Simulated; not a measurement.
Level of theory: DFT PBE, scalar-relativistic, plane waves, PAW. Settings: cutoff 420 eV, Γ-centred meshes spaced at most about 0.3 Å⁻¹, and about 0.25 Å⁻¹ or finer for metals (2π included), Gaussian smearing. No spin polarisation.

Each guess is relaxed in cell and atoms at zero pressure, on a coarse mesh first where it starts far from rest and then on a converged one. The steps can't lower the symmetry of the start, but it can rise. Energies are static (0 K, no zero-point motion).

Two unrelaxed guesses for Hf₃NbO:

A.

```xyz
5
Lattice="4.3350 0.0000 0.0000 0.0000 4.3350 0.0000 0.0000 0.0000 4.3350" Properties=species:S:1:pos:R:3 pbc="T T T"
Hf    0.0000    2.1675    2.1675
Hf    2.1675    0.0000    2.1675
Hf    2.1675    2.1675    0.0000
Nb    2.1675    2.1675    2.1675
O     0.0000    0.0000    0.0000
```

B.

```xyz
5
Lattice="4.8900 0.0000 0.0000 -2.4450 4.2348 0.0000 0.0000 0.0000 4.6536" Properties=species:S:1:pos:R:3 pbc="T T T"
Hf    1.8020    0.0000    0.0000
Hf   -0.9010    1.5605    0.0000
Hf    1.5440    2.6743    0.0000
Nb    0.0000    0.0000    2.3268
O     0.0000    0.0000    0.0000
```

Task: Do they relax into the same structure? If not, which is lower?

Result: No. B ends lower, by 1.38 eV/atom. A: Pm-3m at 16.3 Å³/atom → Pm-3m (antiperovskite type) at 25.6 Å³/atom; B: P-62m at 19.3 Å³/atom → P-62m at 22.4 Å³/atom. Counting Hf or Nb atoms around O (for each partner element, those within 1.25 times its shortest distance or 1.15 times the sum of covalent radii, where it is the nearest in units of that sum or under 1.3; the shortest distance is added where it is long for a bond), the end of A has O 12 from 3.6 Å and the end of B has O 5. End of A. Conventional cell: a = 5.039 Å. Hf has 2 Nb at 2.52 Å, 4 O at 3.56 Å and 8 Hf at 3.56 Å; Nb has 6 Hf at 2.52 Å; around O lie 12 Hf at 3.56 Å (long contacts). End of B. Conventional cell: a = 5.740 Å, c = 3.921 Å. Hf has 1 O at 2.22 Å, 2 Nb at 2.96 Å, 4 Hf at 3.08 Å, 1 O at 3.52 Å and 4 Hf at 3.85–3.92 Å; Nb is surrounded by 2 O at 1.96 Å and 6 Hf at 2.96 Å; O is surrounded by 2 Nb at 1.96 Å and 3 Hf at 2.22 Å.

Ends held by symmetry can be saddle points. Neither end is the lowest form computed: that has the antiperovskite type, space group Pm-3m (No. 221) and lies 0.99 eV/atom below the better end. These runs have no spin–orbit coupling, which can matter for Hf. A magnetic state wasn't ruled out in cells without spin, among them P-62m, Pm-3m. Some types were kept out of the candidates beforehand, so the set may lack a known form.
